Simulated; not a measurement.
Method: DFT PBE, scalar-relativistic, plane waves, PAW, and for the lanthanide a 4f-in-core norm-conserving potential. Settings: cutoff 690 eV, Γ-centred meshes spaced at most about 0.3 Å⁻¹, and about 0.25 Å⁻¹ or finer for metals (2π included), Gaussian smearing. No spin polarisation in the final relaxations.

All energies are static (0 K, no zero-point motion). All come from trial cells, and lower structures may exist.

Task: Order these relaxed structures of TbTl by energy, lowest first, with the energy over the lowest of them.
A.

```cif
data_structure
_symmetry_space_group_name_H-M 'P6/mmm'
_symmetry_Int_Tables_number 191
_cell_length_a 3.4718
_cell_length_b 3.4718
_cell_length_c 6.4015
_cell_angle_alpha 90.000
_cell_angle_beta 90.000
_cell_angle_gamma 120.000
_cell_volume 66.82
loop_
_atom_site_label
_atom_site_type_symbol
_atom_site_symmetry_multiplicity
_atom_site_Wyckoff_symbol
_atom_site_fract_x
_atom_site_fract_y
_atom_site_fract_z
_atom_site_occupancy
Tb1 Tb 1 b 0.00000 0.00000 0.50000 1
Tl1 Tl 1 a 0.00000 0.00000 0.00000 1
```

B.

```cif
data_structure
_symmetry_space_group_name_H-M 'Pm-3m'
_symmetry_Int_Tables_number 221
_cell_length_a 3.8046
_cell_length_b 3.8046
_cell_length_c 3.8046
_cell_angle_alpha 90.000
_cell_angle_beta 90.000
_cell_angle_gamma 90.000
_cell_volume 55.07
loop_
_atom_site_label
_atom_site_type_symbol
_atom_site_symmetry_multiplicity
_atom_site_Wyckoff_symbol
_atom_site_fract_x
_atom_site_fract_y
_atom_site_fract_z
_atom_site_occupancy
Tb1 Tb 1 b 0.50000 0.50000 0.50000 1
Tl1 Tl 1 a 0.00000 0.00000 0.00000 1
```

C.

```cif
data_structure
_symmetry_space_group_name_H-M 'Fm-3m'
_symmetry_Int_Tables_number 225
_cell_length_a 6.2930
_cell_length_b 6.2930
_cell_length_c 6.2930
_cell_angle_alpha 90.000
_cell_angle_beta 90.000
_cell_angle_gamma 90.000
_cell_volume 249.21
loop_
_atom_site_label
_atom_site_type_symbol
_atom_site_symmetry_multiplicity
_atom_site_Wyckoff_symbol
_atom_site_fract_x
_atom_site_fract_y
_atom_site_fract_z
_atom_site_occupancy
Tb1 Tb 4 a 0.00000 0.00000 0.00000 1
Tl1 Tl 4 b 0.50000 0.00000 0.00000 1
```

Result: B (0 meV/atom), C (280 meV/atom), A (548 meV/atom). Forms: B caesium chloride type, Pm-3m; C rock salt type, Fm-3m; A P6/mmm. Counting all near atoms (those within 1.25 times the shortest distance at each site; a plus sign parts nearer from farther groups): B has Tb 8+6, Tl 8+6; C has Tb 6, Tl 6; A has Tb 8, Tl 8.

These runs have no spin–orbit coupling, which can matter for Tl. Cells relaxed within their symmetry can be saddle points. The part of the Crystallography Open Database at hand lists TbTl in space group No. 221; sharing a group (Pm-3m) doesn't make a cell the listed structure. Some candidate types were left out of the draw beforehand, so a known form may be missing.

The lanthanide is trivalent by construction, without f bands, f moments or other valences.

Time and hardware: 3 of the runs behind this (PBE cell relaxation; inputs of 2 atoms) took 56 s to 2.4 min of wall time each, on one thread of Intel Xeon at 2.5 GHz (Skylake/Cascade Lake). Launch command: `dft run input.yaml --threads 1 --pin off --max-ram 2560MiB --backend cpu --events-out ev --progress --plain --runs-dir out`. The hosts were shared, and the program was a development build.
